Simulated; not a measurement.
## Charge transition levels of O started in the widest void in monoclinic HfO2 (first site at 0.556, 0.282, 0.501 in fractions of the cell)

Supercell of 97 atoms (a = 10.192 Å, b = 10.353 Å, c = 10.541 Å, α = 90.00°, β = 99.61°, γ = 90.00°), the single k point (¼, ¼, ¼) without its symmetry partners, the program with PAW and plane waves, without spin–orbit coupling. Each charge state was relaxed with PBEsol; other functionals are single points on PBEsol atoms; where several starts ran, each row takes the lowest. The valence top and gap of the host come from its small cell on a dense mesh, with the band extrema sought between the mesh points, lined up by the mean potential. Energies hold the monopole and alignment terms (assumed dielectric constant 18) and put the Fermi level at the host's valence top.

PBEsol (host gap 3.97 eV):

```
charge  energy less that of q = +1 (eV)  moment (μB)  nearest atoms to the placed atom or the middle of the vacant sites (Å)
    +1                            0.000          1.0                        O 1.41, Hf 2.14, O 2.22, O 2.29, O 2.48, Hf 2.55
     0                            0.207  0 (no spin)                       O 1.48, Hf 2.15, Hf 2.21, Hf 2.25, O 2.39, O 2.58
    −1                            1.980          1.0                       O 2.03, Hf 2.14, Hf 2.18, Hf 2.43, O 2.49, O 2.50
    −2                            3.028  0 (no spin)                       Hf 2.07, Hf 2.11, Hf 2.16, O 2.34, O 2.40, O 2.53
```

Task: Where do the PBEsol transition levels lie? A level (q/q′) is [E(q′) − E(q)]/(q − q′).

Result: Among the charges computed, from the valence top: (+1/0) at 0.21 eV; (0/−2) at 1.41 eV. The state −1 is never the lowest among those computed.

HSE06 (host gap 5.67 eV):

```tsv
charge	energy less that of q = +1 (eV)	moment (μB)	nearest atoms to the placed atom or the middle of the vacant sites (Å)
+1	0.000	1.0	O 1.41, Hf 2.14, O 2.22, O 2.29, O 2.48, Hf 2.55
0	0.882	0 (no spin)	O 1.48, Hf 2.15, Hf 2.21, Hf 2.25, O 2.39, O 2.58
−1	3.752	1.0	O 2.03, Hf 2.14, Hf 2.18, Hf 2.43, O 2.49, O 2.50
−2	5.751	0 (no spin)	Hf 2.07, Hf 2.11, Hf 2.16, O 2.34, O 2.40, O 2.53
```

Task: Where do the HSE06 transition levels lie? A level (q/q′) is [E(q′) − E(q)]/(q − q′).

Result: Among the charges computed, from the valence top: (+1/0) at 0.88 eV; (0/−2) at 2.43 eV. The state −1 is never the lowest among those computed.

Task: By HSE06 the formation energies against the elements at the valence top are 1.07 eV (q = +1), 1.96 eV (q = 0), 4.82 eV (q = −1), 6.82 eV (q = −2). Which of these states is stable with the Fermi level 1.42 eV above the valence top?

Result: E(q) + q·E_F gives 2.49 eV (q = +1), 1.96 eV (q = 0), 3.40 eV (q = −1), 3.98 eV (q = −2), so q = 0.

A level within a few tenths of an eV of an edge may be shallow, or near the edge only because that functional's gap is too small. A cell of this size at one k point can't place a shallow carrier.

Semilocal functionals tend to spread a hole or an electron that a hybrid traps, and a hybrid on PBEsol atoms lacks the distortion that traps it.

Each state relaxed from few starts and may have missed a lower structure; the structure can change with the charge, also beyond the atoms listed.

The added oxygen changes from a partner in an O–O bond to a separate oxide ion as electrons are supplied. In the neutral state the O–O distance of 1.48 Å is that of a peroxide. Removing an electron from its π* orbitals shortens the bond to 1.41 Å, whereas added electrons enter the σ* orbital. One electron leaves a weak contact of 2.03 Å, probably a three-electron bond, and the second breaks it, leaving three close Hf neighbours. The energy gained from this rearrangement and from stronger Hf–O attraction probably outweighs the repulsion between the two electrons, which explains why −1 is skipped with both functionals.

The (0/−2) level lies well inside the gap in both cases, so the interstitial is a deep two-electron acceptor that can trap electrons and compensate donors. HSE06 places it further above the valence top, probably in part because it lowers that edge. Without the +2 state, it remains open whether +1 has a stability range of its own near the valence top.

Wall time of the runs, where recorded: PBEsol single point (3 runs, 2 to 12 atoms), 1.6 to 7 s each on one NVIDIA GB300 GPU, with 8 threads; PBEsol relaxation (4 runs, 97 atoms), 43 to 92 s each on one NVIDIA GB300 or H100 GPU, with 4 to 11 threads; HSE06 single point (7 runs, 2 to 97 atoms), 3.9 s to 25 min each on one NVIDIA GB300 or H100 GPU, with 4 to 11 threads. They ran on one NVIDIA GB300 or H100 GPU, with 4 to 11 threads of AMD EPYC 7R13 or Arm Neoverse V2. Launch command of the longest: `dft run in.yaml --threads 8 --pin off --max-ram 76000MiB --runs-dir r --events-out ev --progress --plain --backend cuda --devices 0,`. Each time covers all that its run computed. The machines were shared, and the program was a development build.
